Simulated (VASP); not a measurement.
# MgS: G0W0 levels extrapolated to a complete basis

MgS, Fm-3m (no. 225), 2 atoms in the cell. PBE, G0W0 extrapolated in the basis; PAW potentials S_GW, Mg_GW (PBE set).

GW scheme: G0W0; Iterations: 1; Response cutoff over orbital cutoff: 0.667; Orbital cutoffs (eV): (300 380 480); Frequency points: 48.

## Input

INCAR.step1:
```
PREC = Accurate
ENCUT = 300
ISMEAR = 0
SIGMA = 0.05
LASPH = True
LREAL = False
GGA = PE
ALGO = Normal
EDIFF = 1E-8
NELM = 150
LWAVE = True
LCHARG = False
```

INCAR.step2, as INCAR.step1 but for:
```
- ALGO = Normal
- NELM = 150
+ ALGO = Exact
+ NELM = 1
+ ISTART = 1
+ NBANDS = 412
+ LOPTICS = True
```

INCAR.step3:
```
PREC = Accurate
ENCUT = 300
ISMEAR = 0
SIGMA = 0.05
LASPH = True
LREAL = False
GGA = PE
ALGO = EVGW0
NBANDS = 412
NBANDSGW = 8
ENCUTGW = 200
NOMEGA = 48
PRECFOCK = Fast
ISTART = 1
LWAVE = False
LCHARG = False
NELMGW = 1
```

INCAR.step4:
```
PREC = Accurate
ENCUT = 380
ISMEAR = 0
SIGMA = 0.05
LASPH = True
LREAL = False
GGA = PE
ALGO = Normal
EDIFF = 1E-8
NELM = 150
LWAVE = True
LCHARG = False
```

INCAR.step5, as INCAR.step4 but for:
```
- ALGO = Normal
- NELM = 150
+ ALGO = Exact
+ NELM = 1
+ ISTART = 1
+ NBANDS = 609
+ LOPTICS = True
```

INCAR.step6:
```
PREC = Accurate
ENCUT = 380
ISMEAR = 0
SIGMA = 0.05
LASPH = True
LREAL = False
GGA = PE
ALGO = EVGW0
NBANDS = 612
NBANDSGW = 8
ENCUTGW = 253
NOMEGA = 48
PRECFOCK = Fast
ISTART = 1
LWAVE = False
LCHARG = False
NELMGW = 1
```

INCAR.step7:
```
PREC = Accurate
ENCUT = 480
ISMEAR = 0
SIGMA = 0.05
LASPH = True
LREAL = False
GGA = PE
ALGO = Normal
EDIFF = 1E-8
NELM = 150
LWAVE = True
LCHARG = False
```

INCAR.step8, as INCAR.step7 but for:
```
- ALGO = Normal
- NELM = 150
+ ALGO = Exact
+ NELM = 1
+ ISTART = 1
+ NBANDS = 869
+ LOPTICS = True
```

INCAR.step9:
```
PREC = Accurate
ENCUT = 480
ISMEAR = 0
SIGMA = 0.05
LASPH = True
LREAL = False
GGA = PE
ALGO = EVGW0
NBANDS = 872
NBANDSGW = 8
ENCUTGW = 320
NOMEGA = 48
PRECFOCK = Fast
ISTART = 1
LWAVE = False
LCHARG = False
NELMGW = 1
```

KPOINTS:
```
k-points
0
Gamma
  2 2 2
```

POSCAR:
```
MgS
1.0
    0.0000000000      2.6016500000      2.6016500000
    2.6016500000      0.0000000000      2.6016500000
    2.6016500000      2.6016500000      0.0000000000
S Mg
1 1
Direct
    0.5000000000      0.5000000000      0.5000000000
    0.0000000000      0.0000000000      0.0000000000
```

Commands (each step's output is kept before the next begins):
```
cat potpaw_PBE.64/S_GW/POTCAR potpaw_PBE.64/Mg_GW/POTCAR > POTCAR
cp INCAR.step1 INCAR
mpirun -np 4 vasp_std > vasp.out
cp INCAR.step2 INCAR
mpirun -np 4 vasp_std > vasp.out
cp INCAR.step3 INCAR
mpirun -np 4 vasp_std > vasp.out
rm WAVECAR CHG WAVEDER
cp INCAR.step4 INCAR
mpirun -np 4 vasp_std > vasp.out
cp INCAR.step5 INCAR
mpirun -np 4 vasp_std > vasp.out
cp INCAR.step6 INCAR
mpirun -np 4 vasp_std > vasp.out
rm WAVECAR CHG WAVEDER
cp INCAR.step7 INCAR
mpirun -np 4 vasp_std > vasp.out
cp INCAR.step8 INCAR
mpirun -np 4 vasp_std > vasp.out
cp INCAR.step9 INCAR
mpirun -np 4 vasp_std > vasp.out
```

## Result

- Gap on the mesh, extrapolated (eV): 4.04
- Gap at the zone centre, extrapolated (eV): 5.07
- Shift of the valence top, extrapolated (eV): -1.30
- Shift of the conduction bottom, extrapolated (eV): 0.31
- Largest miss of the line in the mesh gap (eV): 0.004

Levels against the basis:

| orbital cutoff (eV) | plane waves | bands | gap (eV) | gap at the zone centre (eV) | shift of the valence top (eV) | shift of the conduction bottom (eV) |
|---|---|---|---|---|---|---|
| 300 | 412 | 412 | 3.885 | 5.018 | -1.105 | 0.339 |
| 380 | 609 | 612 | 3.929 | 5.030 | -1.162 | 0.331 |
| 480 | 869 | 872 | 3.968 | 5.048 | -1.212 | 0.321 |

Limits: only the basis is extrapolated; the 2 × 2 × 2 mesh is far from converged.

VASP 6.6.1 took 29 s on 4 cores (Intel Xeon 6975P-C (Granite Rapids)), a shared host.
